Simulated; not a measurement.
All numbers below come from DFT PBE, scalar-relativistic, plane waves, PAW. All cells share a 420 eV cutoff and Γ-centred k meshes spaced at most about 0.3 Å⁻¹ (about 0.25 or finer for metals, 2π included). No spin polarisation.

All energies are static (0 K, no zero-point motion).

Two relaxed structures of HfB3N:

1.

```
Hf B N
1.0
     3.13184    0.00000    0.00000
     0.00000    5.26357    0.00000
     0.00000    0.00000    5.88051
Hf B N
2 6 2
Direct
  0.00000 0.81661 0.00149
  0.50000 0.18339 0.50149
  0.50000 0.44219 0.84793
  0.50000 0.20597 0.08446
  0.50000 0.49792 0.19828
  0.00000 0.79403 0.58447
  0.00000 0.50208 0.69828
  0.00000 0.55781 0.34793
  0.50000 0.11299 0.86784
  0.00000 0.88701 0.36784
```

2.

```
Hf B N
1.0
     3.58616    0.00000    0.00000
     0.00000    5.30633    0.00000
    -1.06164    0.00000    5.24975
Hf B N
2 6 2
Direct
  0.03831 0.03956 0.65795
  0.96169 0.53956 0.34205
  0.58514 0.65697 0.66383
  0.44458 0.85029 0.41918
  0.41486 0.15698 0.33617
  0.55542 0.35029 0.58081
  0.45215 0.83112 0.10448
  0.54785 0.33112 0.89552
  0.56585 0.62231 0.95033
  0.43415 0.12231 0.04967
```

Question: Which would you expect to be lower, and how large is the difference?

Answer: Cell 2 is lower, by 93 meV/atom. Cell 1 has space group Pmn2_1 (No. 31), 9.7 Å³/atom and no gap on its mesh; cell 2 has space group P2_1 (No. 4), 10.0 Å³/atom and no gap. Counting B or N atoms around Hf (for each partner element, those within 1.25 times its shortest distance or 1.15 times the sum of covalent radii, where it is the nearest in units of that sum or under 1.3), cell 1 and cell 2 both have Hf 12. Cell 1 holds B–B nets (shortest 1.68 Å); cell 2 holds B–B chains (shortest 1.66 Å). Origin: cell 1, invented; cell 2, invented, then shaken at random and relaxed again. The lowest form computed isn't among them: it has space group C2/m (No. 12), 9.8 Å³/atom and lies 16 meV/atom below the best shown.

Spin–orbit coupling, which can matter for Hf, is left out. Cells relaxed within their symmetry can be saddle points. Some structure types and database cells were kept out of the candidates from the start, so a known form may be missing.
